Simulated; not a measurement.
B4Sb3P, ordered on the zincblende lattice (P-4m2) with 8 atoms a cell, relaxed with r2SCAN. The symmetry is P-4m2 (No. 115, tetragonal); conventional cell a = 3.583 Å, c = 10.187 Å, 16.34 Å³ an atom. P is surrounded by 4 B at 2.08 Å; B is surrounded by 2 P at 2.08 Å and 2 Sb at 2.25 Å; Sb is surrounded by 4 B at 2.23–2.25 Å; B is surrounded by 4 Sb at 2.23–2.24 Å; Sb is surrounded by 4 B at 2.24 Å.

```yaml
crystal:
  lattice:
    - [3.58256, 0.00000, 0.00000]
    - [0.00000, 3.58256, 0.00000]
    - [0.00000, 0.00000, 10.18727]
  atoms:
    - { symbol: P, position: [0.00000, 0.00000, 0.00000] }
    - { symbol: B, position: [0.00000, 0.50000, 0.89609] }
    - { symbol: Sb, position: [0.50000, 0.50000, 0.76238] }
    - { symbol: B, position: [0.50000, 0.00000, 0.63131] }
    - { symbol: Sb, position: [0.00000, 0.00000, 0.50000] }
    - { symbol: B, position: [0.00000, 0.50000, 0.36869] }
    - { symbol: Sb, position: [0.50000, 0.50000, 0.23762] }
    - { symbol: B, position: [0.50000, 0.00000, 0.10391] }
```

4 runs of a plane-wave code on this cell differ in the functional (and in the settings that go with it). Levels are in eV from each run's valence top; v1 is the last filled band, c1 the first empty one.

Run A, mean stress 0.0 GPa (compression positive):

| point | v5 | v3 | v1 | c1 | c2 | c3 |
| --- | --- | --- | --- | --- | --- | --- |
| Γ | -2.31 | -0.27 | 0.00 | 0.33 | 0.88 | 1.57 |
| X | -2.03 | -1.61 | -1.40 | 1.32 | 2.43 | 2.85 |
| M | -5.07 | -4.13 | -3.82 | 0.85 | 0.85 | 1.38 |
| Z | -1.62 | -1.39 | -0.85 | 0.28 | 0.82 | 1.89 |

Run B, mean stress -1.4 GPa (compression positive):

| point | v5 | v3 | v1 | c1 | c2 | c3 |
| --- | --- | --- | --- | --- | --- | --- |
| Γ | -2.38 | -0.24 | 0.00 | 0.85 | 1.35 | 2.01 |
| X | -2.08 | -1.65 | -1.44 | 1.89 | 2.98 | 3.42 |
| M | -5.26 | -4.27 | -3.93 | 1.26 | 1.26 | 1.81 |
| Z | -1.63 | -1.42 | -0.84 | 0.82 | 1.26 | 2.35 |

Run C, mean stress +1.3 GPa (compression positive):

| point | v5 | v3 | v1 | c1 | c2 | c3 |
| --- | --- | --- | --- | --- | --- | --- |
| Γ | -2.17 | -0.28 | 0.00 | 0.26 | 0.73 | 1.42 |
| X | -1.90 | -1.50 | -1.30 | 1.16 | 2.20 | 2.61 |
| M | -4.81 | -3.89 | -3.58 | 0.73 | 0.73 | 1.18 |
| Z | -1.54 | -1.30 | -0.79 | 0.21 | 0.67 | 1.72 |

Run D, mean stress -1.5 GPa (compression positive):

| point | v5 | v3 | v1 | c1 | c2 | c3 |
| --- | --- | --- | --- | --- | --- | --- |
| Γ | -2.42 | -0.22 | 0.00 | 1.53 | 2.03 | 2.69 |
| X | -2.10 | -1.68 | -1.47 | 2.58 | 3.67 | 4.11 |
| M | -5.34 | -4.31 | -3.97 | 1.94 | 1.94 | 2.48 |
| Z | -1.65 | -1.44 | -0.86 | 1.50 | 1.94 | 3.04 |

Problem. Match the runs to PBE, r2SCAN, HSE06, PBE0.

Solution. A is r2SCAN, B is HSE06, C is PBE, D is PBE0. In order of the gap: PBE 0.21, r2SCAN 0.28, HSE06 0.82, PBE0 1.50 eV. The stress vanishes for r2SCAN, which relaxed the cell.

Simulation only: spin-unpolarised, and no claim that this is the phase found in nature.

No spin-orbit coupling is included; it can move band edges with weight on the heavy atoms by tenths of an eV.

The program warns that its thresholds are loose for a hybrid's stress.

The meshes of the hybrids are coarse, so their gaps aren't converged to the digits shown.

Wall time of the runs with 8 atoms in the input: PBE band structure, 19 s; r2SCAN single point, 28 s; PBE relaxation, 32 s; r2SCAN relaxation, 53 s; PBE0 single point, 2.3 min; HSE06 single point, 3.4 min. They ran on 4 threads of Intel Xeon at 2.5 GHz (Skylake/Cascade Lake). Launch command: `dft run input.yaml --threads 4 --pin off --max-ram 6451MiB --backend cpu --events-out ev --progress --plain --runs-dir out`. The times give a sense of scale, and aren't a controlled comparison. The hosts were shared with other jobs. The program was a development build.
